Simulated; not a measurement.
# LuPt3 (AuCu3 type): zero-pressure volume and bulk modulus with r²SCAN + rVV10

Aim: take the cell of LuPt3 (AuCu3 type) to zero pressure with r²SCAN + rVV10, then fit an equation of state.

Computed with an electronic-structure code (DFT r²SCAN + rVV10, scalar-relativistic, plane waves, PAW, unless a step's input says otherwise).

## 1. The structure to begin with

Symmetry: Pm-3m, No. 221, cubic system. The conventional cell has a = 4.027 Å, b = 4.027 Å, c = 4.027 Å, α = 90.00°, β = 90.00°, γ = 90.00°. Lu (site symmetry m-3m) has 12 Pt at 2.85 Å as nearest neighbours. Around Pt (site symmetry 4/mmm) lie 4 Lu at 2.85 Å and 8 Pt at 2.85 Å.

As a file:

```xyz
4
Lattice="4.0270 0.0000 0.0000 0.0000 4.0270 0.0000 0.0000 0.0000 4.0270" Properties=species:S:1:pos:R:3 pbc="T T T"
Lu    0.0000    0.0000    0.0000
Pt    0.0000    2.0135    2.0135
Pt    2.0135    2.0135    0.0000
Pt    2.0135    0.0000    2.0135
```

An earlier run on this cell at PBE gave 8.78 GPa at 16.326 Å³/atom (8×8×8 mesh), metallic. The cell is compressed at this level.

## 2. At the given cell

input.yaml

```yaml
crystal:
  lattice:
    - [4.0270006643, 0.0, 0.0]
    - [0.0, 4.0270006643, 0.0]
    - [0.0, 0.0, 4.0270006643]
  atoms:
    - { symbol: Lu, position: [0.0, 0.0, 0.0] }
    - { symbol: Pt, position: [0.0, 0.5, 0.5] }
    - { symbol: Pt, position: [0.5, 0.5, 0.0] }
    - { symbol: Pt, position: [0.5, 0.0, 0.5] }
basis:
  ecutwfc: 500
  ecutrho_ratio: 4
kpoints:
  mp_grid: { grid: [8, 8, 8] }
hamiltonian:
  xc: r2scan
  dispersion: rvv10
scf:
  occupations: { method: gaussian, width: 0.05 }
output:
  forces: true
  stress: true
  eigenvalues: true
```

Command:

```
> dft run input.yaml --threads 4 --pin off --max-ram 6144MiB --backend cpu --events-out ev --progress --plain --runs-dir out
```

The log of the run, cut to the lines that bear on the results:

```text
Warning: RAYON_NUM_THREADS=4 ignored (pool sized by the plan → 4); use --threads N
[...]
Pseudopotentials: kind: paw
Pseudopotential: Lu, paw, valence charge 25, recommended cutoff 500 eV (meta_gga), Lu.paw
Pseudopotential: Pt, paw, valence charge 18, recommended cutoff 500 eV (meta_gga), Pt.paw
Functional definition: r2SCAN+rVV10
[...]
Crystal: 4 atoms, lattice volume = 65.305 Å³
Basis set: ecut = 500 eV, 1647 PW (Γ), exchange–correlation on 120×120×120 points (64 copies of the dense FFT grid, shifted against one another)
Bands: 48, of which v1, the nominal top of the filled ones, is band 40 counted from 1 (39 counted from 0)
Symmetry: 48 space group operations
Space group: Pm-3m (ITA 221), of the structure as read, at distance tolerance 4.0e-5 Å
k-points: 35 of 512
[...]
rVV10 density: all electrons in the spheres
[...]
SCF iter   1: F=—  HF=-52346.911599 eV  |F-HF|=—  |Δ(HF+E_count)|=         —  Δρ=1.44e-2  dr2=1.44e-1  dr2_τ=6.64e-2  ethr=1.77e-3  ⟨swp⟩=6.4  Hψ=7504  notcnv=0  defer=1
[...]
SCF iter   9: F=-52346.940715 eV  HF=-52346.940715 eV  |F-HF|=4.58e-9  |Δ(HF+E_count)|=   6.17e-8  Δρ=4.28e-6  dr2=1.12e-8  dr2_τ=7.79e-10  ethr=1.27e-10  ⟨swp⟩=12.3  Hψ=9996  notcnv=0
[...]
SCF converged after 9 iterations
Free energy (F): -52346.940715 eV
[...]
E sigma→0 (E₀):  -52346.938291 eV
Entropy (-TS):   -0.004848 eV (-1.212 meV/atom)
Fermi energy:    21.931810 eV
[...]
--- Forces (eV/Å), atoms counted from 1 ---
  atom   1  Lu    -0.00000000     0.00000000     0.00000000
  atom   2  Pt     0.00000000     0.00000000    -0.00000000
  atom   3  Pt     0.00000000    -0.00000000    -0.00000000
  atom   4  Pt     0.00000000    -0.00000000     0.00000000
[...]
--- Stress (GPa, compression-positive) ---
        1.316194       0.000000       0.000000
       -0.000000       1.316194       0.000000
        0.000000       0.000000       1.316194
  P = ⅓ Tr σ = 1.3162 GPa (13.162 kbar)
--- Band table (eV; the first three rows and the last of 35) ---
[...]
```

Wall time 2.5 s (4 threads of Intel Xeon 6975P-C (Granite Rapids), shared host); peak memory 0.65 GiB.

This gives: volume 16.326 Å³/atom, pressure 1.32 GPa, metallic.

## 3. Stepping to 16.469 Å³/atom

Changes to input.yaml since step 2:

```diff
@@ -2,5 +2,5 @@
   lattice:
-    - [4.0270006643, 0.0, 0.0]
-    - [0.0, 4.0270006643, 0.0]
-    - [0.0, 0.0, 4.0270006643]
+    - [4.0387448528, 0.0, 0.0]
+    - [0.0, 4.0387448528, 0.0]
+    - [0.0, 0.0, 4.0387448528]
   atoms:
```

Command:

```
> dft run input.yaml --threads 4 --pin off --max-ram 6144MiB --backend cpu --events-out ev --progress --plain --runs-dir out
```

The log of the run, cut to the lines that bear on the results:

```text
Warning: RAYON_NUM_THREADS=4 ignored (pool sized by the plan → 4); use --threads N
[...]
Pseudopotentials: kind: paw
Pseudopotential: Lu, paw, valence charge 25, recommended cutoff 500 eV (meta_gga), Lu.paw
Pseudopotential: Pt, paw, valence charge 18, recommended cutoff 500 eV (meta_gga), Pt.paw
Functional definition: r2SCAN+rVV10
[...]
Crystal: 4 atoms, lattice volume = 65.878 Å³
Basis set: ecut = 500 eV, 1743 PW (Γ), exchange–correlation on 120×120×120 points (64 copies of the dense FFT grid, shifted against one another)
Bands: 48, of which v1, the nominal top of the filled ones, is band 40 counted from 1 (39 counted from 0)
Symmetry: 48 space group operations
Space group: Pm-3m (ITA 221), of the structure as read, at distance tolerance 4.0e-5 Å
k-points: 35 of 512
[...]
rVV10 density: all electrons in the spheres
[...]
SCF iter   1: F=—  HF=-52346.915982 eV  |F-HF|=—  |Δ(HF+E_count)|=         —  Δρ=1.45e-2  dr2=1.48e-1  dr2_τ=6.40e-2  ethr=1.77e-3  ⟨swp⟩=6.3  Hψ=7486  notcnv=0  defer=1
[...]
SCF iter   9: F=-52346.942071 eV  HF=-52346.942071 eV  |F-HF|=9.30e-9  |Δ(HF+E_count)|=   6.77e-8  Δρ=5.40e-6  dr2=1.94e-8  dr2_τ=4.98e-10  ethr=1.27e-10  ⟨swp⟩=12.3  Hψ=9848  notcnv=0
[...]
SCF converged after 9 iterations
Free energy (F): -52346.942071 eV
[...]
E sigma→0 (E₀):  -52346.939754 eV
Entropy (-TS):   -0.004635 eV (-1.159 meV/atom)
Fermi energy:    21.695217 eV
[...]
--- Forces (eV/Å), atoms counted from 1 ---
  atom   1  Lu    -0.00000000     0.00000000     0.00000000
  atom   2  Pt     0.00000000    -0.00000000     0.00000000
  atom   3  Pt     0.00000000    -0.00000000    -0.00000000
  atom   4  Pt    -0.00000000    -0.00000000     0.00000000
[...]
--- Stress (GPa, compression-positive) ---
       -0.541124       0.000000       0.000000
        0.000000      -0.541124       0.000000
        0.000000       0.000000      -0.541124
  P = ⅓ Tr σ = -0.5411 GPa (-5.411 kbar)
--- Band table (eV; the first three rows and the last of 35) ---
[...]
```

It took 2.5 s on 4 threads of Intel Xeon 6975P-C (Granite Rapids), shared host; peak memory 0.65 GiB.

This gives: volume 16.469 Å³/atom, pressure -0.54 GPa, no gap.

## 4. Stepping to 16.427 Å³/atom

Changes to input.yaml since step 3:

```diff
@@ -2,5 +2,5 @@
   lattice:
-    - [4.0387448528, 0.0, 0.0]
-    - [0.0, 4.0387448528, 0.0]
-    - [0.0, 0.0, 4.0387448528]
+    - [4.0352717343, 0.0, 0.0]
+    - [0.0, 4.0352717343, 0.0]
+    - [0.0, 0.0, 4.0352717343]
   atoms:
```

Command:

```
> dft run input.yaml --threads 4 --pin off --max-ram 6144MiB --backend cpu --events-out ev --progress --plain --runs-dir out
```

The log of the run, cut to the lines that bear on the results:

```text
Warning: RAYON_NUM_THREADS=4 ignored (pool sized by the plan → 4); use --threads N
[...]
Pseudopotentials: kind: paw
Pseudopotential: Lu, paw, valence charge 25, recommended cutoff 500 eV (meta_gga), Lu.paw
Pseudopotential: Pt, paw, valence charge 18, recommended cutoff 500 eV (meta_gga), Pt.paw
Functional definition: r2SCAN+rVV10
[...]
Crystal: 4 atoms, lattice volume = 65.708 Å³
Basis set: ecut = 500 eV, 1743 PW (Γ), exchange–correlation on 120×120×120 points (64 copies of the dense FFT grid, shifted against one another)
Bands: 48, of which v1, the nominal top of the filled ones, is band 40 counted from 1 (39 counted from 0)
Symmetry: 48 space group operations
Space group: Pm-3m (ITA 221), of the structure as read, at distance tolerance 4.0e-5 Å
k-points: 35 of 512
[...]
rVV10 density: all electrons in the spheres
[...]
SCF iter   1: F=—  HF=-52346.915491 eV  |F-HF|=—  |Δ(HF+E_count)|=         —  Δρ=1.44e-2  dr2=1.47e-1  dr2_τ=6.48e-2  ethr=1.77e-3  ⟨swp⟩=6.3  Hψ=7489  notcnv=0  defer=1
[...]
SCF iter   9: F=-52346.942341 eV  HF=-52346.942341 eV  |F-HF|=7.71e-9  |Δ(HF+E_count)|=   7.51e-8  Δρ=5.64e-6  dr2=2.00e-8  dr2_τ=7.41e-10  ethr=1.27e-10  ⟨swp⟩=11.4  Hψ=10771  notcnv=0
[...]
SCF converged after 9 iterations
Free energy (F): -52346.942341 eV
[...]
E sigma→0 (E₀):  -52346.939993 eV
Entropy (-TS):   -0.004696 eV (-1.174 meV/atom)
Fermi energy:    21.764923 eV
[...]
--- Forces (eV/Å), atoms counted from 1 ---
  atom   1  Lu    -0.00000000     0.00000000     0.00000000
  atom   2  Pt     0.00000000    -0.00000000     0.00000000
  atom   3  Pt    -0.00000000     0.00000000    -0.00000000
  atom   4  Pt    -0.00000000    -0.00000000    -0.00000000
[...]
--- Stress (GPa, compression-positive) ---
       -0.000681       0.000000       0.000000
        0.000000      -0.000681       0.000000
        0.000000       0.000000      -0.000681
  P = ⅓ Tr σ = -0.0007 GPa (-0.007 kbar)
--- Band table (eV; the first three rows and the last of 35) ---
[...]
```

Run time: 2.5 s. Hardware: 4 threads of Intel Xeon 6975P-C (Granite Rapids), shared host; peak memory 0.65 GiB.

Read off: volume 16.427 Å³/atom, pressure 0.00 GPa, no gap.

## 5. Volume × 0.98 of the new zero

Changes to input.yaml since step 4:

```diff
@@ -2,5 +2,5 @@
   lattice:
-    - [4.0352717343, 0.0, 0.0]
-    - [0.0, 4.0352717343, 0.0]
-    - [0.0, 0.0, 4.0352717343]
+    - [4.0081885576, 0.0, 0.0]
+    - [0.0, 4.0081885576, 0.0]
+    - [0.0, 0.0, 4.0081885576]
   atoms:
```

Command:

```
> dft run input.yaml --threads 4 --pin off --max-ram 6144MiB --backend cpu --events-out ev --progress --plain --runs-dir out
```

The log of the run, cut to the lines that bear on the results:

```text
Warning: RAYON_NUM_THREADS=4 ignored (pool sized by the plan → 4); use --threads N
[...]
Pseudopotentials: kind: paw
Pseudopotential: Lu, paw, valence charge 25, recommended cutoff 500 eV (meta_gga), Lu.paw
Pseudopotential: Pt, paw, valence charge 18, recommended cutoff 500 eV (meta_gga), Pt.paw
Functional definition: r2SCAN+rVV10
[...]
Crystal: 4 atoms, lattice volume = 64.394 Å³
Basis set: ecut = 500 eV, 1647 PW (Γ), exchange–correlation on 120×120×120 points (64 copies of the dense FFT grid, shifted against one another)
Bands: 48, of which v1, the nominal top of the filled ones, is band 40 counted from 1 (39 counted from 0)
Symmetry: 48 space group operations
Space group: Pm-3m (ITA 221), of the structure as read, at distance tolerance 4.0e-5 Å
k-points: 35 of 512
[...]
rVV10 density: all electrons in the spheres
[...]
SCF iter   1: F=—  HF=-52346.890127 eV  |F-HF|=—  |Δ(HF+E_count)|=         —  Δρ=1.43e-2  dr2=1.38e-1  dr2_τ=7.06e-2  ethr=1.77e-3  ⟨swp⟩=6.8  Hψ=7579  notcnv=0  defer=1
[...]
SCF iter   9: F=-52346.924361 eV  HF=-52346.924361 eV  |F-HF|=9.87e-9  |Δ(HF+E_count)|=   1.35e-7  Δρ=5.39e-6  dr2=2.06e-8  dr2_τ=7.80e-10  ethr=1.27e-10  ⟨swp⟩=11.4  Hψ=11042  notcnv=0
[...]
SCF converged after 9 iterations
Free energy (F): -52346.924361 eV
[...]
E sigma→0 (E₀):  -52346.921753 eV
Entropy (-TS):   -0.005217 eV (-1.304 meV/atom)
Fermi energy:    22.316251 eV
[...]
--- Forces (eV/Å), atoms counted from 1 ---
  atom   1  Lu    -0.00000000     0.00000000     0.00000000
  atom   2  Pt     0.00000000     0.00000000     0.00000000
  atom   3  Pt     0.00000000    -0.00000000     0.00000000
  atom   4  Pt     0.00000000    -0.00000000    -0.00000000
[...]
--- Stress (GPa, compression-positive) ---
        4.470066       0.000000       0.000000
        0.000000       4.470066       0.000000
       -0.000000       0.000000       4.470066
  P = ⅓ Tr σ = 4.4701 GPa (44.701 kbar)
--- Band table (eV; the first three rows and the last of 35) ---
[...]
```

Run time: 2.5 s. Hardware: 4 threads of Intel Xeon 6975P-C (Granite Rapids), shared host; peak memory 0.65 GiB.

In short: volume 16.098 Å³/atom, pressure 4.47 GPa, a metal on this mesh.

## 6. Volume × 1.02 of the new zero

Changes to input.yaml since step 5:

```diff
@@ -2,5 +2,5 @@
   lattice:
-    - [4.0081885576, 0.0, 0.0]
-    - [0.0, 4.0081885576, 0.0]
-    - [0.0, 0.0, 4.0081885576]
+    - [4.061996167, 0.0, 0.0]
+    - [0.0, 4.061996167, 0.0]
+    - [0.0, 0.0, 4.061996167]
   atoms:
```

Command:

```
> dft run input.yaml --threads 4 --pin off --max-ram 6144MiB --backend cpu --events-out ev --progress --plain --runs-dir out
```

The log of the run, cut to the lines that bear on the results:

```text
Warning: RAYON_NUM_THREADS=4 ignored (pool sized by the plan → 4); use --threads N
[...]
Pseudopotentials: kind: paw
Pseudopotential: Lu, paw, valence charge 25, recommended cutoff 500 eV (meta_gga), Lu.paw
Pseudopotential: Pt, paw, valence charge 18, recommended cutoff 500 eV (meta_gga), Pt.paw
Functional definition: r2SCAN+rVV10
[...]
Crystal: 4 atoms, lattice volume = 67.022 Å³
Basis set: ecut = 500 eV, 1743 PW (Γ), exchange–correlation on 120×120×120 points (64 copies of the dense FFT grid, shifted against one another)
Bands: 48, of which v1, the nominal top of the filled ones, is band 40 counted from 1 (39 counted from 0)
Symmetry: 48 space group operations
Space group: Pm-3m (ITA 221), of the structure as read, at distance tolerance 4.1e-5 Å
k-points: 35 of 512
[...]
rVV10 density: all electrons in the spheres
[...]
SCF iter   1: F=—  HF=-52346.905780 eV  |F-HF|=—  |Δ(HF+E_count)|=         —  Δρ=1.45e-2  dr2=1.54e-1  dr2_τ=5.97e-2  ethr=1.77e-3  ⟨swp⟩=6.2  Hψ=7453  notcnv=0
[...]
SCF iter   9: F=-52346.925738 eV  HF=-52346.925738 eV  |F-HF|=3.43e-8  |Δ(HF+E_count)|=   6.71e-8  Δρ=7.58e-6  dr2=4.32e-8  dr2_τ=1.38e-9  ethr=1.27e-10  ⟨swp⟩=12.3  Hψ=9730  notcnv=0
[...]
SCF converged after 9 iterations
Free energy (F): -52346.925738 eV
[...]
E sigma→0 (E₀):  -52346.923584 eV
Entropy (-TS):   -0.004309 eV (-1.077 meV/atom)
Fermi energy:    21.234269 eV
[...]
--- Forces (eV/Å), atoms counted from 1 ---
  atom   1  Lu    -0.00000000    -0.00000000    -0.00000000
  atom   2  Pt     0.00000000    -0.00000000    -0.00000000
  atom   3  Pt    -0.00000000    -0.00000000     0.00000000
  atom   4  Pt     0.00000000    -0.00000000     0.00000000
[...]
--- Stress (GPa, compression-positive) ---
       -3.975880       0.000000       0.000000
        0.000000      -3.975880       0.000000
        0.000000       0.000000      -3.975880
  P = ⅓ Tr σ = -3.9759 GPa (-39.759 kbar)
--- Band table (eV; the first three rows and the last of 35) ---
[...]
```

It took 2.5 s on 4 threads of Intel Xeon 6975P-C (Granite Rapids), shared host; peak memory 0.65 GiB.

This gives: volume 16.756 Å³/atom, pressure -3.98 GPa, no gap.

## 7. Volume × 0.96 of the new zero

Changes to input.yaml since step 6:

```diff
@@ -2,5 +2,5 @@
   lattice:
-    - [4.061996167, 0.0, 0.0]
-    - [0.0, 4.061996167, 0.0]
-    - [0.0, 0.0, 4.061996167]
+    - [3.9807343497, 0.0, 0.0]
+    - [0.0, 3.9807343497, 0.0]
+    - [0.0, 0.0, 3.9807343497]
   atoms:
```

Command:

```
> dft run input.yaml --threads 4 --pin off --max-ram 6144MiB --backend cpu --events-out ev --progress --plain --runs-dir out
```

The log of the run, cut to the lines that bear on the results:

```text
Warning: RAYON_NUM_THREADS=4 ignored (pool sized by the plan → 4); use --threads N
[...]
Pseudopotentials: kind: paw
Pseudopotential: Lu, paw, valence charge 25, recommended cutoff 500 eV (meta_gga), Lu.paw
Pseudopotential: Pt, paw, valence charge 18, recommended cutoff 500 eV (meta_gga), Pt.paw
Functional definition: r2SCAN+rVV10
[...]
Crystal: 4 atoms, lattice volume = 63.080 Å³
Basis set: ecut = 500 eV, 1575 PW (Γ), exchange–correlation on 120×120×120 points (64 copies of the dense FFT grid, shifted against one another)
Bands: 48, of which v1, the nominal top of the filled ones, is band 40 counted from 1 (39 counted from 0)
Symmetry: 48 space group operations
Space group: Pm-3m (ITA 221), of the structure as read, at distance tolerance 4.0e-5 Å
k-points: 35 of 512
[...]
rVV10 density: all electrons in the spheres
[...]
SCF iter   1: F=—  HF=-52346.824552 eV  |F-HF|=—  |Δ(HF+E_count)|=         —  Δρ=1.40e-2  dr2=1.25e-1  dr2_τ=7.67e-2  ethr=1.77e-3  ⟨swp⟩=6.8  Hψ=7518  notcnv=0  defer=1
[...]
SCF iter   9: F=-52346.867501 eV  HF=-52346.867501 eV  |F-HF|=1.82e-8  |Δ(HF+E_count)|=   1.03e-7  Δρ=8.32e-6  dr2=3.92e-8  dr2_τ=1.39e-9  ethr=1.27e-10  ⟨swp⟩=11.4  Hψ=10727  notcnv=0
[...]
SCF converged after 9 iterations
Free energy (F): -52346.867501 eV
[...]
E sigma→0 (E₀):  -52346.864634 eV
Entropy (-TS):   -0.005733 eV (-1.433 meV/atom)
Fermi energy:    22.889812 eV
[...]
--- Forces (eV/Å), atoms counted from 1 ---
  atom   1  Lu    -0.00000000     0.00000000     0.00000000
  atom   2  Pt     0.00000000     0.00000000     0.00000000
  atom   3  Pt     0.00000000    -0.00000000    -0.00000000
  atom   4  Pt     0.00000000    -0.00000000     0.00000000
[...]
--- Stress (GPa, compression-positive) ---
        9.492752       0.000000       0.000000
       -0.000000       9.492752       0.000000
        0.000000       0.000000       9.492752
  P = ⅓ Tr σ = 9.4928 GPa (94.928 kbar)
--- Band table (eV; the first three rows and the last of 35) ---
[...]
```

It took 2.5 s on 4 threads of Intel Xeon 6975P-C (Granite Rapids), shared host; peak memory 0.65 GiB.

Result: volume 15.770 Å³/atom, pressure 9.49 GPa, metallic.

## 8. Volume × 1.04 of the new zero

Changes to input.yaml since step 7:

```diff
@@ -2,5 +2,5 @@
   lattice:
-    - [3.9807343497, 0.0, 0.0]
-    - [0.0, 3.9807343497, 0.0]
-    - [0.0, 0.0, 3.9807343497]
+    - [4.0883735046, 0.0, 0.0]
+    - [0.0, 4.0883735046, 0.0]
+    - [0.0, 0.0, 4.0883735046]
   atoms:
```

Command:

```
> dft run input.yaml --threads 4 --pin off --max-ram 6144MiB --backend cpu --events-out ev --progress --plain --runs-dir out
```

The log of the run, cut to the lines that bear on the results:

```text
Warning: RAYON_NUM_THREADS=4 ignored (pool sized by the plan → 4); use --threads N
[...]
Pseudopotentials: kind: paw
Pseudopotential: Lu, paw, valence charge 25, recommended cutoff 500 eV (meta_gga), Lu.paw
Pseudopotential: Pt, paw, valence charge 18, recommended cutoff 500 eV (meta_gga), Pt.paw
Functional definition: r2SCAN+rVV10
[...]
Crystal: 4 atoms, lattice volume = 68.336 Å³
Basis set: ecut = 500 eV, 1743 PW (Γ), exchange–correlation on 120×120×120 points (64 copies of the dense FFT grid, shifted against one another)
Bands: 48, of which v1, the nominal top of the filled ones, is band 40 counted from 1 (39 counted from 0)
Symmetry: 48 space group operations
Space group: Pm-3m (ITA 221), of the structure as read, at distance tolerance 4.1e-5 Å
k-points: 35 of 512
[...]
rVV10 density: all electrons in the spheres
[...]
SCF iter   1: F=—  HF=-52346.864254 eV  |F-HF|=—  |Δ(HF+E_count)|=         —  Δρ=1.44e-2  dr2=1.58e-1  dr2_τ=5.52e-2  ethr=1.77e-3  ⟨swp⟩=6.2  Hψ=7442  notcnv=0
[...]
SCF iter   8: F=-52346.878374 eV  HF=-52346.878374 eV  |F-HF|=1.53e-8  |Δ(HF+E_count)|=   1.40e-7  Δρ=7.84e-6  dr2=4.17e-8  dr2_τ=5.64e-9  ethr=1.27e-10  ⟨swp⟩=11.5  Hψ=10167  notcnv=0
[...]
SCF converged after 8 iterations
Free energy (F): -52346.878374 eV
[...]
E sigma→0 (E₀):  -52346.876305 eV
Entropy (-TS):   -0.004139 eV (-1.035 meV/atom)
Fermi energy:    20.723315 eV
[...]
--- Forces (eV/Å), atoms counted from 1 ---
  atom   1  Lu    -0.00000000     0.00000000    -0.00000000
  atom   2  Pt     0.00000000     0.00000000    -0.00000000
  atom   3  Pt     0.00000000     0.00000000    -0.00000000
  atom   4  Pt     0.00000000    -0.00000000    -0.00000000
[...]
--- Stress (GPa, compression-positive) ---
       -7.496935      -0.000000       0.000000
       -0.000000      -7.496935       0.000000
       -0.000000       0.000000      -7.496935
  P = ⅓ Tr σ = -7.4969 GPa (-74.969 kbar)
--- Band table (eV; the first three rows and the last of 35) ---
[...]
```

It took 2.4 s on 4 threads of Intel Xeon 6975P-C (Granite Rapids), shared host; peak memory 0.66 GiB.

Result: volume 17.084 Å³/atom, pressure -7.50 GPa, metallic.

## 9. Energy and pressure against volume

Energies have the smearing extrapolated to zero and count from the lowest point.

```tsv
volume (Å³/atom)	energy (meV/atom)	pressure (GPa)
15.770	18.84	9.49
16.098	4.56	4.47
16.427	0.00	0.00
16.756	4.10	-3.98
17.084	15.92	-7.50
```

volume (Å³/atom), energy (meV/atom) and a bar:
```
    15.77       18.8 ##############################
    16.10        4.6 #######
    16.43        0.0 
    16.76        4.1 #######
    17.08       15.9 #########################
```

## 10. Summary of results

| quantity | value |
| --- | --- |
| V0 | 16.429 Å³/atom |
| B0 | 211 GPa |
| gap on the mesh | none (metal) |
| time in all | 17 s |

What this shows: r²SCAN + rVV10 puts the minimum at 16.43 Å³/atom, +0.6 % from the cell given, which stood at 8.8 GPa under PBE, with a bulk modulus of 211 GPa. Spin–orbit coupling is left out, though the cell holds Pt; in elements this heavy it can shift levels and gaps by tenths of an eV.
